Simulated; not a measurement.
# InBi: a single-point run

Aim: a sound single-point run of InBi. The structure is shown as the input types it. The cell is built on a prototype (zincblende) and needn't be the phase found in nature.

Computed with an electronic-structure code (density functional or hybrid calculation with the settings of its input, plane waves (as first typed), unless a step's input says otherwise).

4 further runs of the same task are left out: 4 that didn't finish.

### Step 1. The structure to begin with

Symmetry: F-43m, No. 216, cubic system. The conventional cell has a = 6.762 Å, b = 6.762 Å, c = 6.762 Å, α = 90.00°, β = 90.00°, γ = 90.00°. Around In (site symmetry -43m) lie 4 Bi at 2.93 Å. Bi (site symmetry -43m) has 4 In at 2.93 Å as nearest neighbours.

Coordinates:

```cif
data_structure
_symmetry_space_group_name_H-M 'P 1'
_symmetry_Int_Tables_number 1
_cell_length_a 4.7811
_cell_length_b 4.7811
_cell_length_c 4.7811
_cell_angle_alpha 60.000
_cell_angle_beta 60.000
_cell_angle_gamma 60.000
_cell_volume 77.28
loop_
_atom_site_label
_atom_site_type_symbol
_atom_site_fract_x
_atom_site_fract_y
_atom_site_fract_z
_atom_site_occupancy
In1 In 0.00000 0.00000 0.00000 1
Bi1 Bi 0.25000 0.25000 0.25000 1
```

### Step 2. Input and run

input.yaml

```yaml
crystal:
  lattice:
    - [0.0, 3.380778805, 3.380778805]
    - [3.380778805, 0.0, 3.380778805]
    - [3.380778805, 3.380778805, 0.0]
  atoms:
    - { symbol: In, position: [0.0, 0.0, 0.0] }
    - { symbol: Bi, position: [0.25, 0.25, 0.25] }
kpoints:
  mp_grid: { grid: [4, 4, 4] }
hamiltonian:
  xc: pbesol
scf:
  occupations: { method: fermi_dirac, width: 0.02 }
  n_extra_bands: 4
  max_iter: 87
output:
  forces: true
  stress: true
  eigenvalues: true
basis:
  ecutwfc: 160
```

Started as:

```sh
$ dft run input.yaml --threads 4 --pin off --max-ram 3686MiB --backend cpu --events-out ev --progress --plain --runs-dir out
```

Q: Will this input give a usable result? If not, why, and what should change?

This run ends as converged, with warnings (cutoff below recommended). Its log warns: «basis.ecutwfc = 160 eV is below the records' recommended 420 eV ...»

In the input, basis.ecutwfc is 160. The cutoff lies far under what these potentials need. The potentials' recommended cutoff is 420 eV.

To check: delete basis.ecutwfc (the default then holds).

Time and hardware: of two timed runs behind this (inputs of 2 atoms), the shorter took 2.5 s of wall time and the longer 4.2 s, on 4 threads (processor not recorded). Among them: PBEsol single point, 4.2 s. The program was a development build.
